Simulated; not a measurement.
# Ba-135 NMR of the central transition in BaH₂ at a changed volume

Cell: a structure deposited in the COD, relaxed with PBE at fixed cell and then changed (volume scaled by 1.02).

Space group Pnma (No. 62); a = 6.8370, b = 4.1956, c = 7.9100 Å.

| site | Wyckoff | site symmetry | x | y | z |
| --- | --- | --- | --- | --- | --- |
| Ba | 4c | .m. | 0.2606 | 0.2500 | 0.8882 |
| H5 | 4c | .m. | 0.0279 | 0.2500 | 0.1812 |
| H9 | 4c | .m. | 0.6459 | 0.2500 | 0.9282 |

One atom of each set is listed.

Method: Kohn–Sham DFT, PBE, plane waves and PAW, scalar-relativistic, 420 eV cutoff, Γ-centred 4×7×4 k-points, Fermi–Dirac smearing 0.02 eV.

Ba-135 has I = 3/2 and Q = 153.0 mb (Pyykkö 2018); at 18.8 T its Larmor frequency is ν₀ = 80.1 MHz (from the bare nuclear moment; shielding lowers the observed one by a per cent or two). Only the quadrupole interaction is simulated: positions count from each site's isotropic chemical shift, and shift anisotropy, dipolar and J coupling are left out.

Simulated pattern of one Ba site (static powder, Gaussian broadening 20 kHz):

```
offset (kHz)  height
      -700.8       0
      -653.9      10
      -607.0      31
      -560.0      32
      -513.1      34
      -466.2      35
      -419.3      38
      -372.4      40
      -325.5      43
      -278.5      46
      -231.6      51
      -184.7      57
      -137.8      66
       -90.9      88
       -44.0      92
         3.0      85
        49.9     100
        96.8      66
       143.7      37
       190.6      32
       237.5      29
       284.5      27
       331.4       9
       378.3       0
```

(1) Which |C_Q| and η does the pattern imply?

Answers

(1) The pattern spans 971 kHz before broadening and its centre of gravity is at -131 kHz, which fixes P_Q; the places of the horns and steps fix η. That gives P_Q = 20.5 MHz, |C_Q| = 18.5 MHz and η = 0.81. The sign of C_Q can't be read from the pattern.

Without spin–orbit coupling (the program notes it for Ba) the gradients can shift by some per cent, and by up to a factor of two, as the program warns.

Hardware: 1 thread of Arm Neoverse N1 (aarch64; 8 cores open to the job, memory cap 2.5 GiB, no GPU), a shared host with a load of 0.4 a core. Wall time 41 s, CPU time 41 s, peak memory 0.56 GiB.
